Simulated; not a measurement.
Method: PBE, no spin polarisation; PAW, plane waves to 420 eV, 6×6×5 Γ-centred mesh, fermi-dirac occupations (width 0.1 eV), atoms fixed.

Computed maps in the lattice plane spanned by a (left to right, 5.33 Å, 16 points from zero) and b (bottom to top, 5.33 Å, 16 points from zero), 63° apart, at height 0.299 along c. The fields are smooth PAW ones with compensation charges, not the true ones near nuclei.

Valence density. Digits on a logarithmic scale: 0 up to 0.03 e/Å³, each further digit a factor of 1.6, 9 from 1.3 e/Å³ up:
```
2124689986655543
3211356765566765
6410124444457887
8631001222357999
9852000000146999
9964100000125799
9974200011223689
8864200124443467
7654200146776556
5654311247999765
5565542247999976
5567765336999986
5578997645799986
4468999865678875
3357999976566654
2236899987555543
```

ELF. Ten even steps from '0' (0.00) to '9' (0.88):
```
0005899997423321
2000589975347864
7500046652158998
9850001210148977
7984000000037950
4996100000015881
8996200001001699
9975100046520179
8752000168985226
3431100059999742
2245431028977974
3378875105975896
3389998612798886
2269758972479885
1148701996246653
0027974898323321
```

Q: The cell is Si$_{2}$N$_{2}$O. Which atoms lie within 0.2 Å of this plane, and where (fractions of a and b)?

A: N at (0.34, 0.06), N at (0.94, 0.66), O at (0.73, 0.27). The whole cell:
```
CELL_PARAMETERS angstrom
4.53198 2.79682 0.00000
4.53198 -2.79682 0.00000
0.00000 0.00000 -4.96809
ATOMIC_POSITIONS crystal
Si 0.31900 0.02900 0.64300
Si 0.68100 0.97100 0.14300
Si 0.97100 0.68100 0.64300
Si 0.02900 0.31900 0.14300
N 0.34000 0.05600 0.29900
N 0.66000 0.94400 0.79900
N 0.94400 0.66000 0.29900
N 0.05600 0.34000 0.79900
O 0.27200 0.72800 0.77000
O 0.72800 0.27200 0.27000
```

Origin: a known structure type with other elements, at an estimated volume, so it need not be a known compound. Caveats: atoms or cell far from equilibrium.

Time and hardware: the run behind this (10 atoms in its input) took 2.3 min of wall time on one thread (processor not recorded). The program was a development build.
